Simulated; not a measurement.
## GdZn in the CsCl-type structure

Level of theory: DFT, r²SCAN, scalar-relativistic, collinear spin; plane waves to 500 eV with PAW datasets, 10×10×10 k-mesh, Gaussian smearing of 0.05 eV; PAW files: the program's generated set soft_2.

```
Gd Zn
1.0
     3.58367    0.00000    0.00000
     0.00000    3.58367    0.00000
     0.00000    0.00000    3.58367
Gd Zn
1 1
Direct
  0.00000 0.00000 0.00000
  0.50000 0.50000 0.50000
```

The start was a prototype's sites filled with these elements; the Crystallography Open Database holds the compound in this structure.

Magnetic state: ferromagnetic, site spin moments Gd 7.30 μB.

The run above is the reference. The same cell was run again with other input settings; several of them aren't fit for production, so the rows show the settings' effect and aren't properties of the material.

```tsv
keys changed	outcome	ΔE (meV/atom)	P (GPa)	gap on the mesh (eV)	cell moment (μB)	largest force component (eV/Å)	SCF iterations	rough core-seconds	new warnings
none (reference)	converged	0.0	0.0	metal	7.74	0.000	–	–	–
kpoints.mp_grid.grid: [10, 10, 10] → [8, 8, 8]	converged	9.0	0.0	metal	7.91	0.000	17	23	–
scf.mixing.algorithm: "broyden"; scf.mixing.beta: 0.7; scf.mixing.ndim: 16; hamiltonian.dispersion: "d3bj"	converged	–	-1.5	metal	7.74	0.000	12	27	dispersion damping borrowed
hamiltonian.xc: "r2scan" → "lda"	converged	–	-4.8	metal	7.46	0.000	10	13	–
scf.mixing.algorithm: "msr1"; scf.mixing.beta: 0.9; scf.mixing.ndim: 8; scf.mixing.preconditioner: "ldos"	converged	0.0	0.0	metal	7.74	0.000	11	26	–
scf.initial_density.chi_scale: 0.1	converged	0.0	0.0	metal	7.74	0.000	16	30	–
```

ΔE is the energy with the smearing extrapolated to zero. It is left out where the change alters the Hamiltonian or the spin treatment. The varied runs start from atomic densities (corrected by the program's trained start where that serves), with the default search for lower states unless a row changes it, while the reference went on from a saved state, so a magnet may end in another state whatever the setting.

Problem. What happens with these changes: scf.n_extra_bands: 8; scf.initial_density.chi_scale: 0.3; kpoints.mp_grid.grid: [10, 10, 10] → [15, 15, 15]?

Solution. outcome converged, ΔE (meV/atom) 3.3, P (GPa) 0.0, gap on the mesh (eV) metal, cell moment (μB) 7.72, largest force component (eV/Å) 0.000, SCF iterations 16, rough core-seconds 60.

The pair part of a dispersion correction pulls inward (a three-body part mostly pushes out), and in metals and ionic crystals with large ions it often overbinds.

3 further runs (cut off, refused for memory, with changed atoms or starts, or in doubt) are left out.

Of the reference: Without a U the 4f levels of Gd lie too near the Fermi level, so their share of the states there, and what hangs on it, is overstated. For elements this heavy, spin–orbit coupling would shift levels and gaps; it isn't included here. The run wasn't fully tested for a lower electronic state. Site moments are of spin, integrated over atomic spheres.

Hardware used for the timed runs behind this: 2 threads of Arm Neoverse V2. The hosts were shared with other jobs. The program was a development build.
